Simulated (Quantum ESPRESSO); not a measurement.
# RuAl(110), stepped through the number of layers, part 3 of 7

What law, if any, do the results for RuAl(110) follow against the number of layers?

Quantum ESPRESSO 7.5; plane-wave DFT, PBE, GBRV ultrasoft pseudopotentials.

So far. Step 2 (Variable-cell relaxation of the reference):  The last row is no step: it is a fresh SCF in the final cell with a new plane-wave basis, -0 meV from the row before.

The structure was built from a prototype and need not be the compound's stable phase.

### 4. Relaxation with pw.x, 3 layers

What the set-up leaves free in this member is relaxed.

System of this step: RuAl(110), 3 layers. The cell holds 6 atoms: 3 Ru and 3 Al. Its edges and angles: a = 3.004 Å, b = 4.247 Å, c = 20.316 Å, α = 90.0°, β = 90.0°, γ = 90.0°. It derives from RuAl. Vacuum lies along c.

m0.relax.in reads:

```
&control
  prefix = 'm0.relax'
  outdir = './out'
  pseudo_dir = './pseudo'
  nstep = 40
  forc_conv_thr = 0.001
  calculation = 'relax'
/
&system
  ibrav = 0
  nat = 6
  ntyp = 2
  ecutwfc = 40
  ecutrho = 200
  occupations = 'smearing'
  smearing = 'mv'
  degauss = 0.02
/
&electrons
  conv_thr = 1e-08
  mixing_beta = 0.4
  electron_maxstep = 120
  mixing_mode = 'local-TF'
/
&ions
/
ATOMIC_SPECIES
  Ru  101.0700  ru_pbe_v1.2.uspp.F.UPF
  Al  26.9815  al_pbe_v1.uspp.F.UPF
CELL_PARAMETERS angstrom
  3.00399312500000 0.00000000000000 0.00000000000000
  0.00000000000000 4.24681442200000 0.00000000000000
  0.00000000000000 0.00000000000000 20.31611891022490
ATOMIC_POSITIONS crystal
  Ru  0.000000000000 0.000000000000 0.395481650783
  Al  0.500000000000 0.500000000000 0.395481650783
  Ru  0.000000000000 0.500000000000 0.500000000000
  Al  0.500000000000 0.000000000000 0.500000000000
  Ru  0.000000000000 0.000000000000 0.604518349217
  Al  0.500000000000 0.500000000000 0.604518349217
K_POINTS automatic
  12 8 1 0 0 0
```

Started as:

```sh
$ OMP_NUM_THREADS=1 mpirun -n 8 pw.x -nk 4 -in m0.relax.in > m0.relax.out
```

The program printed:

```text
[banner, memory and clock lines left out]
Program PWSCF v.7.5 starts

          URL

     Message from routine setup:
     using ibrav=0 with symmetry is DISCOURAGED, use correct ibrav instead

     bravais-lattice index     =            0
     lattice parameter (alat)  =       5.6767  a.u.
     unit-cell volume          =    1749.0393 (a.u.)^3
     number of atoms/cell      =            6
     number of atomic types    =            2
     number of electrons       =        57.00
     number of Kohn-Sham states=           35
     kinetic-energy cutoff     =      40.0000  Ry
     charge density cutoff     =     200.0000  Ry
     scf convergence threshold =      1.0E-08
     mixing beta               =       0.4000
     number of iterations used =            8  local-TF  mixing
     energy convergence thresh.=      1.0E-04
     force convergence thresh. =      1.0E-03
     Exchange-correlation= SLA  PW   PBE  PBE
                           (   1   4   3   4   0   0   0)
     nstep                     =           40

     celldm(1)=   5.676724  celldm(2)=   0.000000  celldm(3)=   0.000000
     celldm(4)=   0.000000  celldm(5)=   0.000000  celldm(6)=   0.000000

     crystal axes: (cart. coord. in units of alat)
               a(1) = (   1.000000   0.000000   0.000000 )
               a(2) = (   0.000000   1.413723   0.000000 )
               a(3) = (   0.000000   0.000000   6.763038 )

     reciprocal axes: (cart. coord. in units 2 pi/alat)
               b(1) = (  1.000000  0.000000  0.000000 )
               b(2) = (  0.000000  0.707352  0.000000 )
               b(3) = (  0.000000  0.000000  0.147863 )

     PseudoPot. # 1 for Ru read from file:
     ./pseudo/ru_pbe_v1.2.uspp.F.UPF
     Pseudo is Ultrasoft + core correction, Zval = 16.0
     Generated by new atomic code, or converted to UPF format
     Using radial grid of  967 points,  6 beta functions with:
                l(1) =   0
                l(2) =   0
                l(3) =   1
                l(4) =   1
                l(5) =   2
                l(6) =   2
     Q(r) pseudized with  8 coefficients,  rinner =    1.300   1.300   1.300
                                                       1.300   1.300

     PseudoPot. # 2 for Al read from file:
     ./pseudo/al_pbe_v1.uspp.F.UPF
     Pseudo is Ultrasoft + core correction, Zval =  3.0
     Generated by new atomic code, or converted to UPF format
     Using radial grid of  893 points,  3 beta functions with:
                l(1) =   0
                l(2) =   1
                l(3) =   2
     Q(r) pseudized with  8 coefficients,  rinner =    0.900   0.900   0.900
                                                       0.900   0.900

     atomic species   valence    mass     pseudopotential
     Ru               16.00   101.07000     Ru( 1.00)
     Al                3.00    26.98150     Al( 1.00)

      8 Sym. Ops., with inversion, found

   Cartesian axes

     site n.     atom                  positions (alat units)
         1        Ru     tau(   1) = (   0.0000000   0.0000000   2.6746573  )
         2        Al     tau(   2) = (   0.5000000   0.7068615   2.6746573  )
         3        Ru     tau(   3) = (   0.0000000   0.7068615   3.3815189  )
         4        Al     tau(   4) = (   0.5000000   0.0000000   3.3815189  )
         5        Ru     tau(   5) = (   0.0000000   0.0000000   4.0883804  )
         6        Al     tau(   6) = (   0.5000000   0.7068615   4.0883804  )

     number of k points=    35  Marzari-Vanderbilt smearing, width (Ry)=  0.0200
                       cart. coord. in units 2pi/alat
        k(    1) = (   0.0000000   0.0000000   0.0000000), wk =   0.0208333
        k(    2) = (   0.0000000   0.0884190   0.0000000), wk =   0.0416667
        k(    3) = (   0.0000000   0.1768380   0.0000000), wk =   0.0416667
        k(    4) = (   0.0000000   0.2652570   0.0000000), wk =   0.0416667
        k(    5) = (   0.0000000  -0.3536761   0.0000000), wk =   0.0208333
        k(    6) = (   0.0833333   0.0000000   0.0000000), wk =   0.0416667
        k(    7) = (   0.0833333   0.0884190   0.0000000), wk =   0.0833333
        k(    8) = (   0.0833333   0.1768380   0.0000000), wk =   0.0833333
        k(    9) = (   0.0833333   0.2652570   0.0000000), wk =   0.0833333
        k(   10) = (   0.0833333  -0.3536761   0.0000000), wk =   0.0416667
        k(   11) = (   0.1666667   0.0000000   0.0000000), wk =   0.0416667
        k(   12) = (   0.1666667   0.0884190   0.0000000), wk =   0.0833333
        k(   13) = (   0.1666667   0.1768380   0.0000000), wk =   0.0833333
        k(   14) = (   0.1666667   0.2652570   0.0000000), wk =   0.0833333
        k(   15) = (   0.1666667  -0.3536761   0.0000000), wk =   0.0416667
        k(   16) = (   0.2500000   0.0000000   0.0000000), wk =   0.0416667
        k(   17) = (   0.2500000   0.0884190   0.0000000), wk =   0.0833333
        k(   18) = (   0.2500000   0.1768380   0.0000000), wk =   0.0833333
        k(   19) = (   0.2500000   0.2652570   0.0000000), wk =   0.0833333
        k(   20) = (   0.2500000  -0.3536761   0.0000000), wk =   0.0416667
        k(   21) = (   0.3333333   0.0000000   0.0000000), wk =   0.0416667
        k(   22) = (   0.3333333   0.0884190   0.0000000), wk =   0.0833333
        k(   23) = (   0.3333333   0.1768380   0.0000000), wk =   0.0833333
        k(   24) = (   0.3333333   0.2652570   0.0000000), wk =   0.0833333
        k(   25) = (   0.3333333  -0.3536761   0.0000000), wk =   0.0416667
        k(   26) = (   0.4166667   0.0000000   0.0000000), wk =   0.0416667
        k(   27) = (   0.4166667   0.0884190   0.0000000), wk =   0.0833333
        k(   28) = (   0.4166667   0.1768380   0.0000000), wk =   0.0833333
        k(   29) = (   0.4166667   0.2652570   0.0000000), wk =   0.0833333
        k(   30) = (   0.4166667  -0.3536761   0.0000000), wk =   0.0416667
        k(   31) = (  -0.5000000   0.0000000   0.0000000), wk =   0.0208333
        k(   32) = (  -0.5000000   0.0884190   0.0000000), wk =   0.0416667
        k(   33) = (  -0.5000000   0.1768380   0.0000000), wk =   0.0416667
        k(   34) = (  -0.5000000   0.2652570   0.0000000), wk =   0.0416667
        k(   35) = (  -0.5000000  -0.3536761   0.0000000), wk =   0.0208333

     Dense  grid:    83477 G-vectors     FFT dimensions: (  25,  40, 180)

     Smooth grid:    59797 G-vectors     FFT dimensions: (  24,  36, 160)

     Initial potential from superposition of free atoms

     starting charge      53.9926, renormalised to      57.0000

     negative rho (up, down):  2.354E-01 0.000E+00
     Starting wfcs are   51 randomized atomic wfcs

[...]
Al               0.5000000000        0.0000000000        0.5000000000
Ru               0.0000000000        0.0000000000        0.6026308112
Al               0.5000000000        0.5000000000        0.6035594565

     XML data file
     NEW-OLD atomic charge density approx. for the potential

     negative rho (up, down):  2.305E-01 0.000E+00

     per-process dynamical memory:    96.7 Mb

     Self-consistent Calculation

     iteration #  1     ecut=    40.00 Ry     beta= 0.40
     Davidson diagonalization with overlap
     ethr =  1.00E-06,  avg # of iterations =  5.0

     negative rho (up, down):  2.305E-01 0.000E+00

     total energy              =    -602.91711563 Ry
     estimated scf accuracy    <       0.00035260 Ry

     iteration #  2     ecut=    40.00 Ry     beta= 0.40
     Davidson diagonalization with overlap
     ethr =  6.19E-07,  avg # of iterations =  1.1

     negative rho (up, down):  2.305E-01 0.000E+00

     total energy              =    -602.91712020 Ry
     estimated scf accuracy    <       0.00007220 Ry

     iteration #  3     ecut=    40.00 Ry     beta= 0.40
     Davidson diagonalization with overlap
     ethr =  1.27E-07,  avg # of iterations =  1.1

     negative rho (up, down):  2.305E-01 0.000E+00

     total energy              =    -602.91711423 Ry
     estimated scf accuracy    <       0.00003326 Ry

     iteration #  4     ecut=    40.00 Ry     beta= 0.40
     Davidson diagonalization with overlap
     ethr =  5.83E-08,  avg # of iterations =  2.0

     negative rho (up, down):  2.305E-01 0.000E+00

     total energy              =    -602.91711807 Ry
     estimated scf accuracy    <       0.00000119 Ry

     iteration #  5     ecut=    40.00 Ry     beta= 0.40
     Davidson diagonalization with overlap
     ethr =  2.09E-09,  avg # of iterations =  1.9

     negative rho (up, down):  2.305E-01 0.000E+00

     total energy              =    -602.91711790 Ry
     estimated scf accuracy    <       0.00000069 Ry

     iteration #  6     ecut=    40.00 Ry     beta= 0.40
     Davidson diagonalization with overlap
     ethr =  1.21E-09,  avg # of iterations =  2.0

     negative rho (up, down):  2.305E-01 0.000E+00

     total energy              =    -602.91711804 Ry
     estimated scf accuracy    <       0.00000022 Ry

     iteration #  7     ecut=    40.00 Ry     beta= 0.40
     Davidson diagonalization with overlap
     ethr =  3.80E-10,  avg # of iterations =  1.8

     negative rho (up, down):  2.305E-01 0.000E+00

     total energy              =    -602.91711814 Ry
     estimated scf accuracy    <       0.00000011 Ry

     iteration #  8     ecut=    40.00 Ry     beta= 0.40
     Davidson diagonalization with overlap
     ethr =  1.94E-10,  avg # of iterations =  2.0

     negative rho (up, down):  2.305E-01 0.000E+00

     total energy              =    -602.91711815 Ry
     estimated scf accuracy    <       0.00000001 Ry

     iteration #  9     ecut=    40.00 Ry     beta= 0.40
     Davidson diagonalization with overlap
     ethr =  2.56E-11,  avg # of iterations =  2.2

     negative rho (up, down):  2.305E-01 0.000E+00

     total energy              =    -602.91711815 Ry
     estimated scf accuracy    <          7.3E-09 Ry

     iteration # 10     ecut=    40.00 Ry     beta= 0.40
     Davidson diagonalization with overlap
     ethr =  1.28E-11,  avg # of iterations =  1.3

     negative rho (up, down):  2.305E-01 0.000E+00

     total energy              =    -602.91711814 Ry
     estimated scf accuracy    <          6.9E-10 Ry

     iteration # 11     ecut=    40.00 Ry     beta= 0.40
     Davidson diagonalization with overlap
     ethr =  1.22E-12,  avg # of iterations =  2.1

     negative rho (up, down):  2.305E-01 0.000E+00

     total energy              =    -602.91711814 Ry
     estimated scf accuracy    <          2.7E-10 Ry

     iteration # 12     ecut=    40.00 Ry     beta= 0.40
     Davidson diagonalization with overlap
     ethr =  4.82E-13,  avg # of iterations =  1.3

     negative rho (up, down):  2.305E-01 0.000E+00

     End of self-consistent calculation

          k = 0.0000 0.0000 0.0000 (  7411 PWs)   bands (ev):

   -70.0569 -69.8681 -69.8674 -40.1515 -40.1193 -39.9820 -39.9153 -39.8912
   -39.8670 -39.8500 -39.8280 -39.8269  -7.0619  -5.1801  -3.9689  -1.6272
    -1.3694  -1.0775  -1.0654  -0.4233   0.5739   0.7610   0.8569   0.8716
     1.2940   1.5106   1.5589   1.7061   1.8081   1.9111   2.0276   2.2071
     4.8993   6.0899   6.4104

          k = 0.0000 0.0884 0.0000 (  7450 PWs)   bands (ev):

   -70.0568 -69.8681 -69.8675 -40.1538 -40.1202 -39.9818 -39.9119 -39.8967
   -39.8611 -39.8521 -39.8279 -39.8270  -6.9172  -5.0405  -3.8707  -1.7982
    -1.5035  -1.2075  -0.9922  -0.3599   0.4943   0.7509   0.8014   0.8108
     1.0238   1.5180   1.5417   1.5982   1.9673   2.0448   2.0876   2.1021
     4.4794   6.0532   6.2676

          k = 0.0000 0.1768 0.0000 (  7502 PWs)   bands (ev):

   -70.0565 -69.8681 -69.8678 -40.1594 -40.1224 -39.9814 -39.9050 -39.9033
   -39.8578 -39.8518 -39.8279 -39.8274  -6.4938  -4.6341  -3.7170  -2.2853
    -1.8491  -1.2037  -0.8728  -0.4225   0.1676   0.6366   0.6831   0.6875
     0.8063   1.2057   1.4140   1.6187   2.0683   2.0901   2.1570   2.3035
     4.2200   5.1787   6.5545

          k = 0.0000 0.2653 0.0000 (  7510 PWs)   bands (ev):

   -70.0562 -69.8681 -69.8680 -40.1646 -40.1248 -39.9809 -39.9106 -39.8929
   -39.8657 -39.8451 -39.8278 -39.8277  -5.8270  -4.1060  -4.0022  -2.4406
    -2.2833  -1.1764  -0.7369  -0.6522  -0.1984   0.4788   0.5797   0.5852
     0.6399   0.7010   1.3120   1.7069   2.0642   2.1968   2.3757   2.4067
     4.5780   4.6359   6.2034

          k = 0.0000-0.3537 0.0000 (  7528 PWs)   bands (ev):

   -70.0561 -69.8681 -69.8681 -40.1667 -40.1257 -39.9807 -39.9125 -39.8864
   -39.8712 -39.8427 -39.8279 -39.8278  -5.0869  -4.8589  -3.2939  -3.1478
    -1.9586  -1.3205  -0.7786  -0.6096  -0.4112   0.4210   0.4670   0.5401
     0.5470   0.5657   1.2709   1.7511   2.0513   2.2373   2.4148   2.5425
     4.4573   5.1845   5.3841

          k = 0.0833 0.0000 0.0000 (  7433 PWs)   bands (ev):

   -70.0559 -69.8672 -69.8665 -40.1501 -40.1178 -39.9952 -39.9140 -39.8900
   -39.8657 -39.8487 -39.8406 -39.8394  -6.9361  -5.0751  -3.8895  -1.5260
    -1.3359  -0.9859  -0.9500  -0.5865   0.2861   0.6784   0.7090   0.7638
     1.0920   1.5270   1.5769   1.6893   1.7725   2.0582   2.0899   2.7266
     5.1698   6.1931   6.5304

          k = 0.0833 0.0884 0.0000 (  7449 PWs)   bands (ev):

   -70.0558 -69.8672 -69.8666 -40.1524 -40.1187 -39.9950 -39.9107 -39.8955
   -39.8598 -39.8508 -39.8405 -39.8396  -6.7931  -4.9382  -3.7969  -1.6800
    -1.4567  -1.1567  -0.9228  -0.3960   0.2354   0.3416   0.7702   0.8763
     1.0354   1.3595   1.6115   1.6165   1.8316   1.8995   2.4923   2.4950
     4.6606   6.2046   6.4021

          k = 0.0833 0.1768 0.0000 (  7478 PWs)   bands (ev):

   -70.0555 -69.8671 -69.8668 -40.1579 -40.1210 -39.9945 -39.9038 -39.9021
   -39.8565 -39.8505 -39.8404 -39.8399  -6.3753  -4.5407  -3.6626  -2.1584
    -1.7950  -1.1394  -0.8062  -0.3507   0.0824   0.1384   0.4538   0.8984
     0.9958   1.1075   1.4747   1.5380   1.8619   1.9443   2.3846   2.6712
     4.3216   5.2958   6.6586

          k = 0.0833 0.2653 0.0000 (  7508 PWs)   bands (ev):

   -70.0553 -69.8671 -69.8671 -40.1631 -40.1233 -39.9940 -39.9094 -39.8917
   -39.8644 -39.8438 -39.8404 -39.8403  -5.7184  -4.0461  -3.9266  -2.3789
    -2.1577  -1.0720  -0.6689  -0.5917  -0.1852   0.1881   0.3755   0.6376
     0.7388   0.8014   1.3017   1.4836   1.9051   1.9983   2.5747   2.6554
     4.6828   4.7150   6.3778

          k = 0.0833-0.3537 0.0000 (  7532 PWs)   bands (ev):

   -70.0551 -69.8672 -69.8671 -40.1652 -40.1242 -39.9937 -39.9113 -39.8853
   -39.8698 -39.8414 -39.8405 -39.8403  -4.9800  -4.7888  -3.2956  -3.0121
    -1.8487  -1.1921  -0.7277  -0.5306  -0.3926   0.3495   0.3979   0.5104
     0.5146   0.5810   1.2173   1.4947   1.9097   2.0466   2.5450   2.8132
     4.4652   5.3086   5.5981

          k = 0.1667 0.0000 0.0000 (  7453 PWs)   bands (ev
[key lines of the parts left out:]
the Fermi energy is     1.8712 ev
convergence has been achieved in  13 iterations
```

Wall time 2.6 min (8 MPI ranks of Arm Neoverse V2, shared host); peak memory 0.95 GiB.

The steps of the relaxation:

| step | energy less that of the first step (eV) | largest force (eV/Å) |
| --- | --- | --- |
| 1 | 0.0000 | 0.2781 |
| 2 | -0.0035 | 0.2355 |
| 3 | -0.0067 | 0.1896 |
| 4 | -0.0104 | 0.1181 |
| 5 | -0.0130 | 0.0373 |
| 6 | -0.0131 | 0.0257 |
| 7 | -0.0132 | 0.0193 |

The atoms that moved most (Å):

| atom | dx | dy | dz | length |
| --- | --- | --- | --- | --- |
| Ru1 | 0.000 | 0.000 | 0.039 | 0.039 |
| Ru5 | 0.000 | 0.000 | -0.039 | 0.039 |
| Al6 | 0.000 | 0.000 | -0.021 | 0.021 |
| Al2 | 0.000 | 0.000 | 0.021 | 0.021 |

The relaxed structure:

```xyz
6
Lattice="3.0040 0.0000 0.0000 0.0000 4.2468 0.0000 0.0000 0.0000 20.3161" Properties=species:S:1:pos:R:3
Ru    0.0000    0.0000    8.0733
Al    1.5020    2.1234    8.0553
Ru    0.0000    2.1234   10.1581
Al    1.5020    0.0000   10.1581
Ru    0.0000    0.0000   12.2428
Al    1.5020    2.1234   12.2608
```

The relaxation lowers the energy by 2 meV an atom.

Numbers from this step:

* free energy: -8203.1053 eV
* Fermi energy: 1.871 eV

(Part 3 of 7 ends here.)

[Logs are printed without paths, hosts, clocks, repeated set-up lines and the standing remarks that a program may print on its own settings, such as how far it seeks lower states.]

[Hosts, paths, dates, database ids (printed as entryN), source tags and the programs' standing remarks are cut or masked in the printed files.]

[Maps of the electrostatic potential energy from the unnamed code leave out the sawtooth potential of an applied field or a dipole correction, so their vacuum need not be flat; planar profiles and work functions include it.]
